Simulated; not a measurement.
# How far is this Al₃In₂As₅ from the hull?

Theory: DFT PBE, scalar-relativistic, plane waves, PAW. Settings: cutoff 420 eV, Γ-centred meshes spaced at most about 0.3 Å⁻¹, and about 0.25 Å⁻¹ or finer for metals (2π included), Gaussian smearing. No spin polarisation.

Energies over the elements count from the elements' standard structures at the same level, with no fitted energy shifts.

Temperature and zero-point effects are left out. The k mesh leaves some 4 meV/atom of noise in the energy of each metallic cell. The reference form of As is held partly by dispersion forces, which this level lacks.

The competitors are the elements and 3 reference phases of this chemical system (from databases or known types: AlAs, In3As, InAs), relaxed at the same level; other known phases may be missing.

The candidate was reached from: Al and In ordered on zinc blende sites.

```cif
data_structure
_symmetry_space_group_name_H-M 'I-4m2'
_symmetry_Int_Tables_number 119
_cell_length_a 4.1713
_cell_length_b 4.1713
_cell_length_c 29.6139
_cell_angle_alpha 90.000
_cell_angle_beta 90.000
_cell_angle_gamma 90.000
_cell_volume 515.28
loop_
_atom_site_label
_atom_site_type_symbol
_atom_site_symmetry_multiplicity
_atom_site_Wyckoff_symbol
_atom_site_fract_x
_atom_site_fract_y
_atom_site_fract_z
_atom_site_occupancy
Al1 Al 4 e 0.50000 0.50000 0.40597 1
Al2 Al 2 b 0.50000 0.50000 0.00000 1
In1 In 4 e 0.50000 0.50000 0.19544 1
As1 As 2 d 0.50000 0.00000 0.25000 1
As2 As 4 f 0.00000 0.50000 0.35970 1
As3 As 4 f 0.50000 0.00000 0.45300 1
```

Question: Where does it stand against these competitors?

Answer: Not stable. Its formation energy is -0.372 eV/atom. The lowest competing mixture at this composition is this:

```
phase      space group  source  share of atoms  ΔE_f (eV/atom)
 AlAs  F-43m (No. 216)     COD          0.6000          -0.487
 InAs  F-43m (No. 216)     COD          0.4000          -0.244
```

The mixture lies at -0.390 eV/atom, and the candidate lies 18 meV/atom above it. The candidate matches no cell in the subsets of the Crystallography Open Database and the Materials Project at hand. That margin is within the range where metastable phases are often made. Whether it is a true minimum wasn't tested by phonons.
